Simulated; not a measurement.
## Relaxing copper (bcc)

Computed with an electronic-structure code, DFT, PBE, plane waves (420 eV) with PAW, scalar-relativistic.

k-point mesh 15×15×15, Fermi-Dirac smearing 0.1 eV, no spin polarisation. Cell and atoms relax.

Starting structure:

```cif
data_structure
_symmetry_space_group_name_H-M 'P 1'
_symmetry_Int_Tables_number 1
_cell_length_a 2.4848
_cell_length_b 2.4848
_cell_length_c 2.4848
_cell_angle_alpha 109.471
_cell_angle_beta 109.471
_cell_angle_gamma 109.471
_cell_volume 11.81
loop_
_atom_site_label
_atom_site_type_symbol
_atom_site_fract_x
_atom_site_fract_y
_atom_site_fract_z
_atom_site_occupancy
Cu1 Cu 0.00000 0.00000 0.00000 1
```

Task: What cell does the relaxation end in?

Result: Im-3m with a = 2.885 Å; 12.00 Å³ per atom against 11.81 at the start (1.6 %).

Task: How much energy does the relaxation gain?

Result: 1.4 meV per atom.

Path of the relaxation (the plane waves are chosen anew near the end, which can shift the energy a little):

```tsv
step	E − E(final) (meV/atom)	V (Å³/atom)	P (GPa)	max force (eV/Å)
0	1.41	11.810	2.35	0.000
1	0.43	11.906	1.17	0.000
2	0.15	12.003	0.04	0.000
3	0.00	12.003	0.02	0.000
```

The PBE relaxation behind this took 8.3 s (wall time) on one thread (processor not recorded). The program was a development build.
